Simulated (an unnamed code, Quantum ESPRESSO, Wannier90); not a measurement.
# straight chain of alternating Au and Ag, spacing 2.58 Å: Wannier functions and conductance, part 3 of 5

How many channels does the wire offer, and does a small Wannier basis get them right? The wire: straight chain of alternating Au and Ag, spacing 2.58 Å.

Quantum ESPRESSO 7.5 and Wannier90 3.1.0; plane-wave DFT, PBE, PseudoDojo norm-conserving pseudopotentials; cross-check by the unnamed code with PAW datasets.

So far. Step 2 (Self-consistent run): The run needed 9 iterations to bring the estimated error under 1e-07 Ry.

### Step 6. Wannier functions and transport

Level of this step: maximally localised Wannier functions and ballistic conductance; plane-wave DFT, PBE, PseudoDojo norm-conserving pseudopotentials (Wannier90).

After disentangling and localising, transport_mode = bulk builds principal layers from hoppings within dist_cutoff and counts open channels.

Input file wan.win:

```
num_wann = 12
num_bands = 37
num_iter = 200
num_print_cycles = 20
conv_tol = 1e-8
conv_window = 5
guiding_centres = true
dis_num_iter = 1500
dis_conv_tol = 1e-8
dis_win_min = -14.2958
dis_win_max = 5.7042
dis_froz_max = -1.7958
search_shells = 120
fermi_energy = -3.2958

transport = true
transport_mode = bulk
one_dim_axis = z
dist_cutoff = 15.35
dist_cutoff_mode = one_dim
tran_win_min = -4.0
tran_win_max = 2.0
tran_energy_step = 0.02

bands_plot = true
bands_num_points = 96
begin kpoint_path
G 0.0 0.0 0.0 Z 0.0 0.0 0.5
end kpoint_path

begin projections
Au:s;d
Ag:s;d
end projections

begin unit_cell_cart
ang
  8.0000000000 0.0000000000 0.0000000000
  0.0000000000 8.0000000000 0.0000000000
  0.0000000000 0.0000000000 5.1502000000
end unit_cell_cart

begin atoms_frac
  Au 0.0000000000 0.0000000000 0.0000000000
  Ag 0.0000000000 0.0000000000 0.5000000000
end atoms_frac

mp_grid = 1 1 6
begin kpoints
  0.0 0.0 0.0000000000
  0.0 0.0 0.1666666667
  0.0 0.0 0.3333333333
  0.0 0.0 0.5000000000
  0.0 0.0 0.6666666667
  0.0 0.0 0.8333333333
end kpoints
```

Launch:

```sh
$ OMP_NUM_THREADS=1 wannier90.x wan > wan.run.log
```

What it wrote:

```text
[banner, memory and clock lines left out]
+---------------------------------------------------+
             |                                                   |
             |                   WANNIER90                       |
             |                                                   |
             +---------------------------------------------------+
             |                                                   |
             |        Welcome to the Maximally-Localized         |
             |        Generalized Wannier Functions code         |
             |                             |
             |                                                   |
             |                                                   |
             |  Wannier90 Developer Group:                       |
             |    Giovanni Pizzi    (EPFL)                       |
             |    Valerio Vitale    (Cambridge)                  |
             |    David Vanderbilt  (Rutgers University)         |
             |    Nicola Marzari    (EPFL)                       |
             |    Ivo Souza         (Universidad del Pais Vasco) |
             |    Arash A. Mostofi  (Imperial College London)    |
             |    Jonathan R. Yates (University of Oxford)       |
             |                                                   |
             |  For the full list of Wannier90 3.x authors,      |
             |  please check the code documentation and the      |
             |  README on the GitHub page of the code            |
             |                                                   |
             |                                                   |
             |                                                   |
             |  [ref] "Wannier90 as a community code:            |
             |        new features and applications",            |
             |        165902 (2020).                             |
             |            |
             |                                                   |
             |  in any publications arising from the use of      |
             |                                                   |
             |  [ref] "Maximally Localized Generalised Wannier   |
             |         Functions for Composite Energy Bands"     |
             |         N. Marzari and D. Vanderbilt              |
             |         Phys. Rev. B 56 12847 (1997)              |
             |                                                   |
             |  [ref] "Maximally Localized Wannier Functions     |
             |         for Entangled Energy Bands"               |
             |         I. Souza, N. Marzari and D. Vanderbilt    |
             |         Phys. Rev. B 65 035109 (2001)             |
             |                                                   |
             |                                                   |
             | Copyright (c) 1996-2020                           |
             |        The Wannier90 Developer Group and          |
             |        individual contributors                    |
             |                                                   |
             |      Release: 3.1.0        5th March    2020      |
             |                                                   |
             | This program is free software; you can            |
             | redistribute it and/or modify it under the terms  |
             | of the GNU General Public License as published by |
             | the Free Software Foundation; either version 2 of |
             | the License, or (at your option) any later version|
             |                                                   |
             | This program is distributed in the hope that it   |
             | will be useful, but WITHOUT ANY WARRANTY; without |
             | even the implied warranty of MERCHANTABILITY or   |
             | FITNESS FOR A PARTICULAR PURPOSE. See the GNU     |
             | General Public License for more details.          |
             |                                                   |
             | You should have received a copy of the GNU General|
             | Public License along with this program; if not,   |
             | write to the Free Software Foundation, Inc.,      |
             | 675 Mass Ave, Cambridge, MA 02139, USA.           |
             |                                                   |
             +---------------------------------------------------+
[date or host left out]
             +---------------------------------------------------+

 ******************************************************************************
 * -> Using CODATA 2006 constant values                                       *
 *    (                      *
 * -> Using Bohr value from CODATA                                            *
 ******************************************************************************

 Running in serial (with parallel executable)

                                    ------
                                    SYSTEM
                                    ------

                              Lattice Vectors (Ang)
                    a_1     8.000000   0.000000   0.000000
                    a_2     0.000000   8.000000   0.000000
                    a_3     0.000000   0.000000   5.150200

                   Unit Cell Volume:     329.61280  (Ang^3)

                        Reciprocal-Space Vectors (Ang^-1)
                    b_1     0.785398   0.000000   0.000000
                    b_2     0.000000   0.785398   0.000000
                    b_3     0.000000   0.000000   1.219989

 *----------------------------------------------------------------------------*
 |   Site       Fractional Coordinate          Cartesian Coordinate (Ang)     |
 +----------------------------------------------------------------------------+
 | Au   1   0.00000   0.00000   0.00000   |    0.00000   0.00000   0.00000    |
 | Ag   1   0.00000   0.00000   0.50000   |    0.00000   0.00000   2.57510    |
 *----------------------------------------------------------------------------*
                                ------------
                                K-POINT GRID
                                ------------

             Grid size =  1 x  1 x  6      Total points =    6

 *---------------------------------- MAIN ------------------------------------*
 |  Number of Wannier Functions               :                12             |
 |  Number of Objective Wannier Functions     :                12             |
 |  Number of input Bloch states              :                37             |
[...]
20    -0.503E-03     0.1488402999       13.8101000101       0.04  <-- CONV
        O_D=      0.0000000 O_OD=      0.4995812 O_TOT=     13.8101000 <-- SPRD
 Delta: O_D= -0.4683632E-12 O_OD= -0.5029655E-03 O_TOT= -0.5029655E-03 <-- DLTA
 Cycle:     40
[...]
Sum of centres and spreads (  0.000000, -0.000000, 15.450600 )    13.80529205

     40    -0.239E-03     0.0906007227       13.8052920314       0.05  <-- CONV
        O_D=      0.0000000 O_OD=      0.4947732 O_TOT=     13.8052920 <-- SPRD
 Delta: O_D= -0.1138808E-07 O_OD= -0.2392756E-03 O_TOT= -0.2392870E-03 <-- DLTA
 Cycle:     60
[...]
Sum of centres and spreads (  0.000000, -0.000000, 15.450600 )    13.79789747

     60    -0.971E-05     0.0141707221       13.7978974528       0.06  <-- CONV
        O_D=      0.0000003 O_OD=      0.4873783 O_TOT=     13.7978975 <-- SPRD
 Delta: O_D= -0.4627478E-06 O_OD= -0.9243017E-05 O_TOT= -0.9705765E-05 <-- DLTA
 Cycle:     80
[...]
Sum of centres and spreads (  0.000000, -0.000000, 15.450600 )    13.79756629

     80    -0.312E-05     0.0095153478       13.7975662734       0.07  <-- CONV
        O_D=      0.0000001 O_OD=      0.4870474 O_TOT=     13.7975663 <-- SPRD
 Delta: O_D= -0.6382541E-07 O_OD= -0.3057444E-05 O_TOT= -0.3121269E-05 <-- DLTA
 Cycle:    100
[...]
Sum of centres and spreads (  0.000000, -0.000000, 15.450600 )    13.79746832

    100    -0.608E-05     0.0091687990       13.7974683085       0.08  <-- CONV
        O_D=      0.0000002 O_OD=      0.4869494 O_TOT=     13.7974683 <-- SPRD
 Delta: O_D= -0.3064806E-07 O_OD= -0.6048237E-05 O_TOT= -0.6078885E-05 <-- DLTA

 Writing checkpoint file wan.chk... done

 Cycle:    120
[...]
Sum of centres and spreads (  0.000000, -0.000000, 15.450600 )    13.79742615

    120    -0.576E-06     0.0034645168       13.7974261346       0.10  <-- CONV
        O_D=      0.0000000 O_OD=      0.4869073 O_TOT=     13.7974261 <-- SPRD
 Delta: O_D= -0.3647363E-07 O_OD= -0.5393659E-06 O_TOT= -0.5758395E-06 <-- DLTA
 Cycle:    140
[...]
Sum of centres and spreads (  0.000000, -0.000000, 15.450600 )    13.79740475

    140    -0.230E-06     0.0025845073       13.7974047325       0.11  <-- CONV
        O_D=      0.0000000 O_OD=      0.4868859 O_TOT=     13.7974047 <-- SPRD
 Delta: O_D= -0.7743883E-08 O_OD= -0.2225115E-06 O_TOT= -0.2302554E-06 <-- DLTA
 Cycle:    160
[...]
Sum of centres and spreads (  0.000000, -0.000000, 15.450600 )    13.79739700

    160    -0.513E-06     0.0026468079       13.7973969880       0.12  <-- CONV
        O_D=      0.0000000 O_OD=      0.4868782 O_TOT=     13.7973970 <-- SPRD
 Delta: O_D=  0.6965436E-08 O_OD= -0.5196185E-06 O_TOT= -0.5126530E-06 <-- DLTA
 Cycle:    180
[...]
Sum of centres and spreads (  0.000000, -0.000000, 15.450600 )    13.79739330

    180    -0.545E-07     0.0010519935       13.7973932855       0.13  <-- CONV
        O_D=      0.0000000 O_OD=      0.4868745 O_TOT=     13.7973933 <-- SPRD
 Delta: O_D= -0.4260399E-08 O_OD= -0.5025671E-07 O_TOT= -0.5451711E-07 <-- DLTA
 Cycle:    200
[...]
Sum of centres and spreads (  0.000000, -0.000000, 15.450600 )    13.79739129

    200    -0.234E-07     0.0008485906       13.7973912766       0.14  <-- CONV
        O_D=      0.0000000 O_OD=      0.4868725 O_TOT=     13.7973913 <-- SPRD
 Delta: O_D= -0.7177127E-08 O_OD= -0.1623559E-07 O_TOT= -0.2341272E-07 <-- DLTA

 Writing checkpoint file wan.chk... done

 Final State
[...]
WF centre and spread    5  (  0.000000,  0.000000,  0.000000 )     0.80585403
  WF centre and spread    6  ( -0.000000, -0.000000,  0.000000 )     0.81630227
  WF centre and spread    7  (  0.000000, -0.000000,  2.575100 )     2.98726596
  WF centre and spread    8  (  0.000000,  0.000000,  2.575100 )     0.88576310
  WF centre and spread    9  (  0.000000,  0.000000,  2.575100 )     0.71764965
  WF centre and spread   10  ( -0.000000, -0.000000,  2.575100 )     0.71764965
  WF centre and spread   11  (  0.000000, -0.000000,  2.575100 )     0.63307566
  WF centre and spread   12  (  0.000000, -0.000000,  2.575100 )     0.64089742
  Sum of centres and spreads (  0.000000, -0.000000, 15.450600 )    13.79739129

         Spreads (Ang^2)       Omega I      =    13.310518783
        ================       Omega D      =     0.000000001
                               Omega OD     =     0.486872492
    Final Spread (Ang^2)       Omega Total  =    13.797391277

 Writing checkpoint file wan.chk... done

 *---------------------------------------------------------------------------*
 |                               PLOTTING                                    |
 *---------------------------------------------------------------------------*

 Translated centres
    translation centre in fractional coordinate:  0.000000  0.000000  0.250000
  WF centre     1  ( -0.000000,  0.000000, -0.000000 )
  WF centre     2  ( -0.000000, -0.000000, -0.000000 )
  WF centre     3  (  0.000000, -0.000000, -0.000000 )
  WF centre     4  ( -0.000000,  0.000000,  0.000000 )
  WF centre     5  (  0.000000,  0.000000,  0.000000 )
  WF centre     6  ( -0.000000, -0.000000,  0.000000 )
  WF centre     7  (  0.000000, -0.000000,  2.575100 )
  WF centre     8  (  0.000000,  0.000000,  2.575100 )
  WF centre     9  (  0.000000,  0.000000,  2.575100 )
  WF centre    10  ( -0.000000, -0.000000,  2.575100 )
  WF centre    11  (  0.000000, -0.000000,  2.575100 )
  WF centre    12  (  0.000000, -0.000000,  2.575100 )

 Calculating interpolated band-structure

 *---------------------------------------------------------------------------*
 |                              TRANSPORT                                    |
 *---------------------------------------------------------------------------*

 Calculation of Quantum Conductance and DoS: bulk mode

 Maximum imaginary part of the real-space Hamiltonian:     0.000004

     Maximum real part of the real-space Hamiltonian at each lattice point
            Lattice point R           Max |H_ij(R)|
                  -4                     0.000000
                  -3                     0.026919
                  -2                     0.212303
                  -1                     1.267492
                   0                     6.106309
                   1                     1.267492
                   2                     0.212303
                   3                     0.026919
                   4                     0.000000

 Number of unit cells inside the principal layer:     3
 Number of Wannier Functions inside the principal layer:    36

 Calculating quantum conductance and density of states... done

 All done: wannier90 exiting
[key lines of the parts left out:]
|  Fermi energy (eV)                         :            -3.296             |
```

Numbers from this step:

| Item | Value |
| --- | --- |
| lead channels at the Fermi level, one spin | 8.10e-8 |
| total spread | 13.80 Å² |
| gauge-invariant spread | 13.31 Å² |
| largest misfit to plane-wave levels between mesh points, inside the frozen window | 0.04999 eV |

Per spin. Table of quantum conductance of the perfect wire, open channels by energy, zero at the Fermi level:

energy (eV), quantum conductance of the perfect wire, open channels and a bar:
```
   -4.000       1.00 ##########
   -3.800       1.00 ##########
   -3.600       1.00 ##########
   -3.400       1.00 ##########
   -3.200       3.00 ##############################
   -3.000       2.00 ####################
   -2.800       0.01 
   -2.600       0.00 
   -2.400       0.00 
   -2.200       0.00 
   -2.000       1.00 ##########
   -1.800       1.00 ##########
   -1.600       3.00 ##############################
   -1.400       3.00 ##############################
   -1.200       2.00 ####################
   -1.020       2.00 ####################
   -0.800       2.00 ####################
   -0.600       2.00 ####################
   -0.400       1.00 ##########
   -0.200       0.00 
    0.000       0.00 
    0.200       0.00 
    0.400       1.00 ##########
    0.600       1.00 ##########
    0.800       1.00 ##########
    1.000       1.00 ##########
    1.200       1.00 ##########
    1.400       1.00 ##########
    1.600       1.00 ##########
    1.800       1.00 ##########
    2.000       1.00 ##########
```

Wannier functions:

| no. | x (Å) | y (Å) | z (Å) | spread (Å²) |
| --- | --- | --- | --- | --- |
| 1 | 0 | 0 | 0 | 2.451 |
| 2 | 0 | 0 | 0 | 1.248 |
| 3 | 0 | 0 | 0 | 0.9469 |
| 4 | 0 | 0 | 0 | 0.9469 |
| 5 | 0 | 0 | 0 | 0.8059 |
| 6 | 0 | 0 | 0 | 0.8163 |
| 7 | 0 | 0 | 2.575 | 2.987 |
| 8 | 0 | 0 | 2.575 | 0.8858 |
| 9 | 0 | 0 | 2.575 | 0.7177 |
| 10 | 0 | 0 | 2.575 | 0.7177 |
| 11 | 0 | 0 | 2.575 | 0.6331 |
| 12 | 0 | 0 | 2.575 | 0.6409 |

Electronic bands along the path, in eV, zero at the Fermi level; v1 is the highest filled band, c1 the lowest empty one:

| point | v4 | v3 | v2 | v1 | c1 |
| --- | --- | --- | --- | --- | --- |
| Γ | -1.03 | -0.66 | -0.66 | -0.58 | 6.46 |
| halfway | -1.09 | -1.05 | -1.05 | -0.74 | 2.42 |
| Z | -1.61 | -1.07 | -1.07 | -0.37 | 0.36 |

Bands and channels are those of the Wannier model: bands that were not projected, and all outside the frozen window, are missing or only approximate.

### Step 7. Neighbour list from wannier90 -pp, with dist_cutoff = 11.33

How much does a setting matter? One run is repeated with a change.

wan_w.win is the input of step 6 with these lines changed:

```diff
@@ -18,3 +18,3 @@
 one_dim_axis = z
-dist_cutoff = 15.35
+dist_cutoff = 11.33
 dist_cutoff_mode = one_dim
```

Launch:

```sh
$ OMP_NUM_THREADS=1 wannier90.x -pp wan_w > wan_w.pp.log
```

### Step 8. Overlaps and projections

The follow-up step for that run.

Input file wan_w.p2w.in:

```
&inputpp
  prefix = 'nscf'
  outdir = './out'
  seedname = 'wan_w'
  write_mmn = .true.
  write_amn = .true.
  write_unk = .false.
/
```

Launch:

```sh
$ OMP_NUM_THREADS=1 mpirun -n 4 pw2wannier90.x -in wan_w.p2w.in > wan_w.p2w.out
```

(Part 3 of 5 ends here.)

[Logs are printed without paths, hosts, clocks, repeated set-up lines and the standing remarks that a program may print on its own settings, such as how far it seeks lower states.]

[Hosts, paths, dates, database ids (printed as entryN), source tags and the programs' standing remarks are cut or masked in the printed files.]

[Maps of the electrostatic potential energy from the unnamed code leave out the sawtooth potential of an applied field or a dipole correction, so their vacuum need not be flat; planar profiles and work functions include it.]
